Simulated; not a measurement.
YbN, DFT, PBE, all-electron LAPW, scalar-relativistic, run on 1 thread of Arm Neoverse V2 on a shared host.

The structure comes from a relaxation in the same program, started in the rocksalt type, and has space group Fm-3m. Whether it is a known phase or the ground state wasn't checked.

Command: `dft run input.yaml --threads 1 --pin off --max-ram 2048MiB --backend cpu --events-out ev --progress --plain --runs-dir out`

```yaml
crystal:
  lattice:
    - [0.0, 2.4004714609, 2.4004714609]
    - [2.4004714609, 0.0, 2.4004714609]
    - [2.4004714609, 2.4004714609, 0.0]
  atoms:
    - { symbol: Yb, position: [0.0, 0.0, 0.0] }
    - { symbol: "N", position: [0.5, 0.5, 0.5] }
kpoints:
  mp_grid: { grid: [14, 14, 14] }
  band_path:
    path:
      - [0.0, 0.0, 0.0]
      - [0.5, 0.0, 0.5]
      - [0.625, 0.25, 0.625]
      - [0.375, 0.375, 0.75]
      - [0.0, 0.0, 0.0]
      - [0.5, 0.5, 0.5]
      - [0.5, 0.25, 0.75]
      - [0.5, 0.0, 0.5]
    npoints: 14
scf:
  occupations: { method: fermi_dirac, width: 0.08 }
hamiltonian:
  xc: pbe
  pseudopotentials: { kind: all_electron, lapw: { basis_error: 0.00025 } }
output:
  forces: true
  stress: true
  eigenvalues: true
  populations: true
  dos: { projected: true, de: 0.2, e_range: [-14, 8] }
```

**Question.** How large is the problem that the program sets up?

**Answer.** 104 irreducible k-points, 459 plane waves at Γ, 29 bands.

**Question.** About how long does it take, and how much memory does it use?

**Answer.** 56 s of wall time for 15 SCF iterations, with a peak of 0.62 GiB. Times on shared machines scatter by tens of per cent.

**Question.** And the same cell and mesh by frozen-core PAW, asked for forces, stress, eigenvalues, efg, populations, bader, dos, write_density, write_potential, elf and the same band path, on the same hardware?

**Answer.** 12 s, peak memory 0.4 GiB.

**Question.** And the same cell and mesh by all-electron PAW (datasets made for this crystal), asked for forces, stress, eigenvalues, efg and the same band path, on the same hardware?

**Answer.** 23 s, peak memory 0.58 GiB.
